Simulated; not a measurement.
**G0W0 run on OsO2 (Fm-3m)**

Method: G0W0@PBE, plasmon-pole screening, soft PAW set, first generation.

The input was:

```yaml
crystal:
  lattice:
    - [0.0, 2.425, 2.425]
    - [2.425, 0.0, 2.425]
    - [2.425, 2.425, 0.0]
  atoms:
    - { symbol: Os, position: [0.0, 0.0, 0.0] }
    - { symbol: O, position: [0.25, 0.25, 0.25] }
    - { symbol: O, position: [0.75, 0.75, 0.75] }
basis:
  precision: f64
  xc_grid: 2
kpoints:
  mp_grid: { grid: [4, 4, 4], shift: [0, 0, 0] }
hamiltonian:
  xc: pbe
  dispersion: none
  pseudopotentials: { kind: paw }
magnetization:
  spin_polarized: false
scf:
  lower_state_search: "off"
  max_iter: 200
  occupations: { method: fixed }
  convergence: { dr2_threshold: "1e-10 eV" }
output: {}
gw:
  n_empty_bands: 184
  ecut_chi: 200
  ecutfock_ratio: 2
  qp_bands: [v10, c2]
  plasmon_pole_fit_frequency: 31.09
```

Linearised quasiparticle energies, zero at the top filled Kohn-Sham level among these points. VB is the top filled band, CB the lowest empty one. Points in brackets are given in fractions of the reciprocal vectors. The wave cutoff came out at 420 eV.

```json
{"k": "Γ", "band": "VB", "ε_KS (eV)": "-1.66", "Σx − Vxc (eV)": "-4.76", "Σc (eV)": "4.24", "Z": "0.78", "ε_QP (eV)": "-2.06"}
{"k": "Γ", "band": "CB", "ε_KS (eV)": "4.43", "Σx − Vxc (eV)": "5.55", "Σc (eV)": "-5.17", "Z": "0.80", "ε_QP (eV)": "4.74"}
{"k": "(0.25, -0.5, -0.25)", "band": "VB", "ε_KS (eV)": "0.00", "Σx − Vxc (eV)": "-4.15", "Σc (eV)": "3.80", "Z": "0.80", "ε_QP (eV)": "-0.28"}
{"k": "(0, 0, -0.5)", "band": "CB", "ε_KS (eV)": "0.98", "Σx − Vxc (eV)": "5.80", "Σc (eV)": "-5.00", "Z": "0.80", "ε_QP (eV)": "1.62"}
{"k": "Γ", "band": "VB-2", "ε_KS (eV)": "-2.93", "Σx − Vxc (eV)": "-4.71", "Σc (eV)": "4.57", "Z": "0.77", "ε_QP (eV)": "-3.04"}
{"k": "Γ", "band": "VB-5", "ε_KS (eV)": "-8.81", "Σx − Vxc (eV)": "-6.05", "Σc (eV)": "5.52", "Z": "0.72", "ε_QP (eV)": "-9.20"}
{"k": "Γ", "band": "CB+1", "ε_KS (eV)": "4.83", "Σx − Vxc (eV)": "6.72", "Σc (eV)": "-5.55", "Z": "0.76", "ε_QP (eV)": "5.72"}
```

The gap (from k = (0.25, -0.5, -0.25) to k = (0, 0, -0.5)) opens from 0.98 eV to 1.90 eV.

Electronic (ion-clamped) dielectric constant on this mesh, from the head of the inverse dielectric matrix: 14.3.

Soft PAW datasets can miss an all-electron G0W0 gap by more than 5 %. The cell is a model at fixed atoms and needn't be the relaxed known crystal. Open d or f shells are treated without spin polarisation, so the state needn't be the lowest. Spin-orbit coupling is left out. The mesh is coarse, so these are values at the stated settings, not converged ones. Band sums or response are cut, so the gap isn't at its basis limit. The gap is read on the mesh, and the crystal's band edges can lie off it. Meshes this coarse can overestimate the dielectric constant by a tenth and more.
